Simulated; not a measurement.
All numbers below come from DFT PBE, scalar-relativistic, plane waves, PAW. Each cell gets a short relaxation within its symmetry: 420 eV, a coarse mesh through Γ, smearing of 0.2 eV, at most 16 steps to 0.08 eV/Å and 0.8 GPa. No spin polarisation. Energies are free energies per atom, good to about 0.1 eV/atom between metallic cells, end volumes are rough, and groups of ends are read at 0.1 Å.

Two trial cells of Ta4In, not yet relaxed:

A.

```xyz
5
Lattice="0.0000 3.7105 3.7105 3.7105 0.0000 3.7105 3.7105 3.7105 0.0000" Properties=species:S:1:pos:R:3 pbc="T T T"
Ta    6.3069    6.3069    6.3069
Ta    4.8246    4.8246    6.3069
Ta    4.8246    6.3069    4.8246
Ta    6.3069    4.8246    4.8246
In    3.7105    3.7105    3.7105
```

B.

```xyz
5
Lattice="4.1166 0.0000 0.0000 -2.0583 3.5651 0.0000 0.0000 0.0000 7.6150" Properties=species:S:1:pos:R:3 pbc="T T T"
Ta    0.0000    0.0000    2.5170
Ta    0.0000    0.0000    5.0980
Ta    0.0000    2.3767    3.8075
Ta    2.0583    1.1884    3.8075
In    0.0000    0.0000    0.0000
```

Question: Which is lower as given, and which after relaxing?

Answer: As given, B is lower by 2.16 eV/atom. Relaxed, A is lower by 0.17 eV/atom, so the order turns round. A goes from F-43m at 20.4 Å³/atom to F-43m at 23.9 Å³/atom and gains 3.24 eV/atom. B goes from P6/mmm at 22.4 Å³/atom to P6/mmm at 31.4 Å³/atom and gains 0.91 eV/atom. The closest pair in A goes from Ta–Ta at 2.10 Å to Ta–Ta at 2.74 Å. The closest pair in B goes from Ta–Ta at 2.38 Å to Ta–Ta at 2.52 Å. At the end: counting all near atoms (those within 1.25 times the shortest distance at each site; a plus sign parts nearer from farther groups; a slash parts the counts of unlike sites), A has Ta 6+3, In 12 and B has Ta 1+7/3+6, In 2. The lowest end among all the guesses of this search lies 0.96 eV/atom under the better of the two.

These runs have no spin–orbit coupling, which can matter for Ta.

Of two of the runs behind this (PBE cell relaxation; inputs of 5 atoms), the shorter took 8.8 s of wall time and the longer 9.8 s, on one thread of AMD EPYC 9R45 (Zen 5). Launch command: `dft run input.yaml --threads 1 --pin off --max-ram 2560MiB --backend cpu --events-out ev --progress --plain --runs-dir out`. The hosts were shared, so the times are rough. The program was a development build.
